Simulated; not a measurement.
# ZnP (P1): convergence with k mesh

Aim: find how far k mesh must go before the results for ZnP settle, at PBE. This setting moves, with any that are tied to it; all else stays.

All numbers are computed with an electronic-structure code; they aren't measurements. Logs are shortened: lines on timing, memory, paths and dates and some standing lists are left out, and cuts for length are marked.

## 1. The cell of the first run

The typed cell holds 2 atoms: a = 3.419 Å, b = 3.419 Å, c = 3.419 Å, α = 90.00°, β = 90.00°, γ = 90.00°.

The cell was built by a generator and needn't be a form met in nature.

The cell isn't the ideal one: atoms moved at random, drawn with an rms of 0.05 Å.

## 2. With k mesh 3 × 3 × 3

File input.yaml:

```yaml
crystal:
  lattice:
    - [3.41938516, 0.0, 0.0]
    - [0.0, 3.41938516, 0.0]
    - [0.0, 0.0, 3.41938516]
  atoms:
    - { symbol: Zn, position: [0.002745, 0.017002, 0.009998] }
    - { symbol: P, position: [0.492666, 0.506361, 0.505072] }
hamiltonian:
  xc: pbe
  pseudopotentials: { kind: nc }
kpoints:
  mp_grid: { grid: [3, 3, 3] }
scf:
  occupations: { method: fermi_dirac, width: 0.05 }
output:
  forces: true
  stress: true
  eigenvalues: true
```

Potentials or basis: NC.

Launch:

```sh
dft run input.yaml --threads 2 --pin off --max-ram 5632MiB --backend cpu --events-out ev --progress --plain --runs-dir out
```

The program printed:

```text
Warning: RAYON_NUM_THREADS=2 ignored (pool sized by the plan → 2); use --threads N
Engine: dft, aarch64-unknown-linux-gnu
Pseudopotentials: kind: nc
Pseudopotential: Zn, nc, valence charge 20, recommended cutoff 1142.878222 eV (normal), Zn.nc.paw
Pseudopotential: P, nc, valence charge 5, recommended cutoff 598.650497 eV (normal), P.nc.paw
Functional definition: PBE
  parameter kappa = 0.804
  parameter beta = 0.06672455060314922
  exchange = pbe_x(kappa = kappa, mu = beta*pi^2/3)
  correlation = pbe_c(beta = beta)
Crystal: 2 atoms, lattice volume = 39.980 Å³
Basis set: ecut = 1142.878222 eV, 3431 PW (Γ), exchange–correlation on 80×80×80 points (8 copies of the dense FFT grid, shifted against one another)
Bands: 17, of which v1, the nominal top of the filled ones, is band 13 counted from 1 (12 counted from 0)
Symmetry: 1 space group operations
Space group: P1 (ITA 1), of the structure as read, at distance tolerance 3.4e-5 Å
k-points: 14 of 27 (time reversal used)
Non-local potential: Zn, projectors of the file, l = 0: 2, l = 1: 2, l = 2: 2, l = 3: 1
Non-local potential: P, projectors of the file, l = 0: 2, l = 1: 2, l = 2: 2
Initial density: superposition of atomic densities (chi_scale 0.1, normalization cell, long waves kept (reshape's long-wave potential 0.00 eV rms))
Initial wavefunctions: pseudopotential atomic-orbital guess
Functional: x = pbe(κ = 0.804, μ = 0.2195149727645171), c = pbe(β = 0.06672455060314922)
SCF iter   1: F=—  HF=-5874.577249 eV  |F-HF|=—  |Δ(HF+E_count)|=         —  Δρ=2.74e-2  dr2=2.30e-1  ethr=3.10e-3  ⟨swp⟩=5.7  Hψ=1298  notcnv=0
preconditioner: auto → none  [insulator: Δε(μ)=0.264 eV  Ē_g=10.515 eV  σ=0.050 eV  W_gap=0.75  n_scr=6 (ndim 8)  ℏωp=24.2 eV  f_vac=0.000  D(μ)=3.39/eV (n_scr^D=32)  ε∞_Penn≈6.3]
SCF iter   2: F=—  HF=-5874.551696 eV  |F-HF|=—  |Δ(HF+E_count)|=   2.56e-2  Δρ=1.53e-2  dr2=1.14e-1  ethr=9.21e-4  ⟨swp⟩=3.0  Hψ=439  notcnv=0
SCF iter   3: F=—  HF=-5874.539227 eV  |F-HF|=—  |Δ(HF+E_count)|=   1.25e-2  Δρ=8.75e-3  dr2=3.20e-2  ethr=4.57e-4  ⟨swp⟩=3.0  Hψ=369  notcnv=0
SCF iter   4: F=—  HF=-5874.535524 eV  |F-HF|=—  |Δ(HF+E_count)|=   3.70e-3  Δρ=3.90e-3  dr2=4.84e-3  ethr=1.28e-4  ⟨swp⟩=1.1  Hψ=351  notcnv=0
SCF iter   5: F=—  HF=-5874.535071 eV  |F-HF|=—  |Δ(HF+E_count)|=   4.52e-4  Δρ=8.42e-4  dr2=1.39e-4  ethr=1.94e-5  ⟨swp⟩=1.1  Hψ=239  notcnv=0
SCF iter   6: F=—  HF=-5874.535096 eV  |F-HF|=—  |Δ(HF+E_count)|=   2.43e-5  Δρ=1.43e-4  dr2=8.22e-6  ethr=5.57e-7  ⟨swp⟩=2.8  Hψ=374  notcnv=0
SCF iter   7: F=—  HF=-5874.535074 eV  |F-HF|=—  |Δ(HF+E_count)|=   2.16e-5  Δρ=2.99e-5  dr2=6.93e-7  ethr=3.29e-8  ⟨swp⟩=1.7  Hψ=316  notcnv=0
SCF iter   8: F=-5874.535074 eV  HF=-5874.535074 eV  |F-HF|=9.10e-9  |Δ(HF+E_count)|=   6.19e-8  Δρ=5.40e-6  dr2=1.56e-8  ethr=4.00e-10  ⟨swp⟩=6.2  Hψ=1099  notcnv=0
SCF 1 converged in 8 iterations: F = -5874.535074 eV  dr2 = 1.56e-8
SCF converged after 8 iterations
Free energy (F): -5874.535074 eV
Harris-Foulkes:  -5874.535074 eV  (|F-HF|=9.10e-9)
Internal energy: -5874.486561 eV  (E = F + TS)
E sigma→0 (E₀):  -5874.510818 eV
Entropy (-TS):   -0.048513 eV (-24.256 meV/atom)
Fermi energy:    9.310538 eV
--- Per-component energies (eV) ---
  E_band       = -624.015771
  E_kinetic    = 2577.518760
  E_local      = -6090.259066  (includes V_loc(G=0)·N_el)
  E_nonlocal   = -1276.749946
  E_hartree    = 2455.441453
  E_xc         = -663.910501
  E_vxc        = -745.411131  (∫ρ·V_xc dr)
  E_ewald      = -2876.527261
  E_smearing   = -0.048513  (= −TS)
  E_closure    = -0.000000  (closes the sum)
  Σ components = -5874.535074   (vs F -5874.535074, Δ=0.00e0)
--- Forces (eV/Å), atoms counted from 1 ---
  atom   1  Zn     0.04757716     0.05025341     0.02318050
  atom   2  P     -0.04756956    -0.05024519    -0.02317682
  max |Σ_I F_I| component: 8.22e-6 eV/Å
--- Stress (GPa, compression-positive) ---
      -10.647720       0.015115       0.007169
        0.015115     -10.652241       0.007543
        0.007169       0.007543     -10.617229
  P = ⅓ Tr σ = -10.6391 GPa (-106.391 kbar)
--- Band table (eV; the first three rows and the last of 14) ---
  k-point 0: bands = ["-117.6005", "-71.7452", "-71.7452", "-71.7451", "-3.2079", "1.3261", "1.3263", "1.5624", "1.5630", "1.5632", "8.1425", "8.3511", "8.3539", "8.3588", "13.9488", "13.9530", "19.1564"]
  k-point 1: bands = ["-117.6004", "-71.7455", "-71.7452", "-71.7452", "-2.2152", "1.3488", "1.3532", "1.4735", "1.4737", "1.5718", "3.5377", "9.2807", "9.2828", "10.9693", "14.5554", "14.8706", "15.6053"]
  k-point 2: bands = ["-117.6004", "-71.7456", "-71.7452", "-71.7451", "-2.2157", "1.3491", "1.3532", "1.4733", "1.4737", "1.5718", "3.5393", "9.2804", "9.2814", "10.9686", "14.5531", "14.8752", "15.6034"]
  k-point 13: bands = ["-117.6004", "-71.7456", "-71.7455", "-71.7455", "-0.6981", "1.3220", "1.3228", "1.5678", "1.5678", "1.7110", "4.9957", "6.5130", "6.5142", "9.5641", "11.7525", "11.7546", "15.3584"]
```

Run time: 2 s. Hardware: 2 threads of Arm Neoverse V1, shared host; peak memory 0.27 GiB.

What came out:

| Property | Result |
| --- | --- |
| Free energy | -5874.5351 eV |
| Pressure | -10.6 GPa |
| Largest force | 0.073 eV/Å |
| Band gap on the k mesh | none (metal or under the smearing width) |

## 3. With k mesh 4 × 4 × 4

Edit input.yaml of step 2 so:

```diff
@@ -12,3 +12,3 @@
 kpoints:
-  mp_grid: { grid: [3, 3, 3] }
+  mp_grid: { grid: [4, 4, 4] }
 scf:
```

Potentials or basis: NC.

Launch:

```sh
dft run input.yaml --threads 2 --pin off --max-ram 5632MiB --backend cpu --events-out ev --progress --plain --runs-dir out
```

Wall time 4.3 s (2 threads of Arm Neoverse V1, shared host); peak memory 0.3 GiB.

Results:

- Free energy: -5875.0052 eV
- Pressure: -12.7 GPa
- Largest force: 0.059 eV/Å
- Band gap on the k mesh: none (metal or under the smearing width)

## 4. With k mesh 5 × 5 × 5

Edit input.yaml of step 3 so:

```diff
@@ -12,3 +12,3 @@
 kpoints:
-  mp_grid: { grid: [4, 4, 4] }
+  mp_grid: { grid: [5, 5, 5] }
 scf:
```

Launch:

```sh
dft run input.yaml --threads 2 --pin off --max-ram 5632MiB --backend cpu --events-out ev --progress --plain --runs-dir out
```

Run time: 8.3 s. Hardware: 2 threads of Arm Neoverse V1, shared host; peak memory 0.35 GiB.

What came out:

```yaml
Free_energy: -5874.7420 eV
Pressure: -12.2 GPa
Largest_force: 0.053 eV/Å
Band_gap_on_the_k_mesh: none (metal or under the smearing width)
```

## 5. With k mesh 6 × 6 × 6

Edit input.yaml of step 4 so:

```diff
@@ -12,3 +12,3 @@
 kpoints:
-  mp_grid: { grid: [5, 5, 5] }
+  mp_grid: { grid: [6, 6, 6] }
 scf:
```

Launch:

```sh
dft run input.yaml --threads 2 --pin off --max-ram 5632MiB --backend cpu --events-out ev --progress --plain --runs-dir out
```

Wall time 13 s (2 threads of Arm Neoverse V1, shared host); peak memory 0.42 GiB.

What came out:

- Free energy: -5874.7314 eV
- Pressure: -11.9 GPa
- Largest force: 0.045 eV/Å
- Band gap on the k mesh: none (metal or under the smearing width)

## 6. With k mesh 7 × 7 × 7

Edit input.yaml of step 5 so:

```diff
@@ -12,3 +12,3 @@
 kpoints:
-  mp_grid: { grid: [6, 6, 6] }
+  mp_grid: { grid: [7, 7, 7] }
 scf:
```

Potentials or basis: NC.

Launch:

```sh
dft run input.yaml --threads 2 --pin off --max-ram 5632MiB --backend cpu --events-out ev --progress --plain --runs-dir out
```

Run time: 25 s. Hardware: 2 threads of Arm Neoverse V1, shared host; peak memory 0.52 GiB.

The run converged. Its results:

```
Free energy            : -5874.7704 eV
Pressure               : -11.9 GPa
Largest force          : 0.042 eV/Å
Band gap on the k mesh : none (metal or under the smearing width)
```

## 7. With k mesh 9 × 9 × 9

Edit input.yaml of step 6 so:

```diff
@@ -12,3 +12,3 @@
 kpoints:
-  mp_grid: { grid: [7, 7, 7] }
+  mp_grid: { grid: [9, 9, 9] }
 scf:
```

Launch:

```sh
dft run input.yaml --threads 2 --pin off --max-ram 5632MiB --backend cpu --events-out ev --progress --plain --runs-dir out
```

Wall time 45 s (2 threads of Arm Neoverse V1, shared host); peak memory 0.82 GiB.

Results (log left out):

| Item | Value |
| --- | --- |
| Free energy | -5874.7261 eV |
| Pressure | -11.8 GPa |
| Largest force | 0.043 eV/Å |
| Band gap on the k mesh | none (metal or under the smearing width) |

## 8. With k mesh 11 × 11 × 11

Edit input.yaml of step 7 so:

```diff
@@ -12,3 +12,3 @@
 kpoints:
-  mp_grid: { grid: [9, 9, 9] }
+  mp_grid: { grid: [11, 11, 11] }
 scf:
```

Launch:

```sh
dft run input.yaml --threads 2 --pin off --max-ram 5632MiB --backend cpu --events-out ev --progress --plain --runs-dir out
```

Wall time 84 s (2 threads of Arm Neoverse V1, shared host); peak memory 1.3 GiB.

The run converged. Its results:

* Free energy: -5874.7413 eV
* Pressure: -12.0 GPa
* Largest force: 0.045 eV/Å
* Band gap on the k mesh: none (metal or under the smearing width)

## 9. With k mesh 13 × 13 × 13

Edit input.yaml of step 8 so:

```diff
@@ -12,3 +12,3 @@
 kpoints:
-  mp_grid: { grid: [11, 11, 11] }
+  mp_grid: { grid: [13, 13, 13] }
 scf:
```

Potentials or basis: NC.

Launch:

```sh
dft run input.yaml --threads 2 --pin off --max-ram 5632MiB --backend cpu --events-out ev --progress --plain --runs-dir out
```

Wall time 2.3 min (2 threads of Arm Neoverse V1, shared host); peak memory 2 GiB.

Results (log left out):

```yaml
Free_energy: -5874.7408 eV
Pressure: -11.9 GPa
Largest_force: 0.047 eV/Å
Band_gap_on_the_k_mesh: none (metal or under the smearing width)
```

## 10. Result

```csv
k mesh,"energy less the tightest run, at zero smearing (meV/atom)",pressure (GPa),largest force (eV/Å),SCF cycles,CPU time (s),peak memory (GiB)
3 × 3 × 3,112.11,-10.64,0.073,8,3.9,0.27
4 × 4 × 4,-132.43,-12.68,0.059,7,8.4,0.3
5 × 5 × 5,3.05,-12.17,0.053,8,17,0.35
6 × 6 × 6,5.29,-11.93,0.045,7,27,0.42
7 × 7 × 7,-16.32,-11.93,0.042,7,49,0.52
9 × 9 × 9,7.65,-11.81,0.043,7,89,0.82
11 × 11 × 11,-0.36,-11.96,0.045,7,170,1.3
13 × 13 × 13,0.00,-11.92,0.047,7,280,2
```

Against the tightest run, the energy stays within 1 meV/atom from 11 × 11 × 11 on; the pressure stays within 0.1 GPa from 11 × 11 × 11 on; the largest force stays within 0.005 eV/Å from 6 × 6 × 6 on. Meshes of other sizes hit other points, so gaps and Fermi surfaces needn't settle smoothly. The tightest run that finished is the yardstick and may itself not be fully converged.
